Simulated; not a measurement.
# What a trial cell of LiNbO2 relaxes into

Theory: DFT PBE, scalar-relativistic, plane waves, PAW. Cutoff 420 eV, Γ-centred k mesh, Gaussian smearing, no spin polarisation in the final step.

The start puts LiNbO2 on the sites of a reported LiVS2 cell (P-3m1, No. 164), with Nb in place of V, O in place of S, at a guessed volume.

```xyz
4
Lattice="2.8387 0.0000 0.0000 -1.4193 2.4584 0.0000 0.0000 0.0000 5.1546" Properties=species:S:1:pos:R:3 pbc="T T T"
Li    0.0000    0.0000    2.5773
Nb    0.0000    0.0000    0.0000
O     0.0000    1.6389    1.2113
O     1.4193    0.8195    3.9432
```

Steps on the 6×6×4 mesh (4 atoms). 6 of 8 steps are shown, and the free energy counts from the last. Trial steps that were taken back and renewals of the plane-wave basis can be among the rows.

```
step  ΔF (meV/atom) V (Å³/atom) P (GPa) largest force component (eV/Å)
   1          213.6         8.99    38.19                           4.161
   2            9.7         9.60     4.80                           0.459
   3            6.2         9.69     1.45                           0.003
   4            5.8         9.73     0.44                           0.024
   6            0.3         9.76     0.96                           0.016
   8            0.0         9.83     0.11                           0.001
```

A final relaxation ran on a 18×18×8 mesh. The relaxed crystal, P-3m1 (No. 164):

```
Li Nb O
1.0
     2.86762    0.00000    0.00000
    -1.43381    2.48343    0.00000
     0.00000    0.00000    5.52533
Li Nb O
1 1 2
Direct
  0.00000 0.00000 0.50000
  0.00000 0.00000 0.00000
  0.33333 0.66667 0.25372
  0.66667 0.33333 0.74628
```

```json
{
  "Volume per atom": "9.84 Å³",
  "Density": "5.56 g/cm³",
  "Energy over the elements": "-2.17 eV/atom",
  "Gap on the 18×18×8 mesh": "0 eV (a metal)"
}
```

Energies over the elements count from the elements' standard structures at the same level (O₂ as a molecule), with no empirical corrections.

The final run used a 18×18×8 mesh on its 4-atom cell and 0.10 eV smearing. For metals, differences of a few meV/atom aren't resolved.

Symmetry constrained the relaxation, so the result can be a saddle point.

Cost: 3 runs of about 1.1 core-minutes in all, on Arm Neoverse V1 (shared hosts).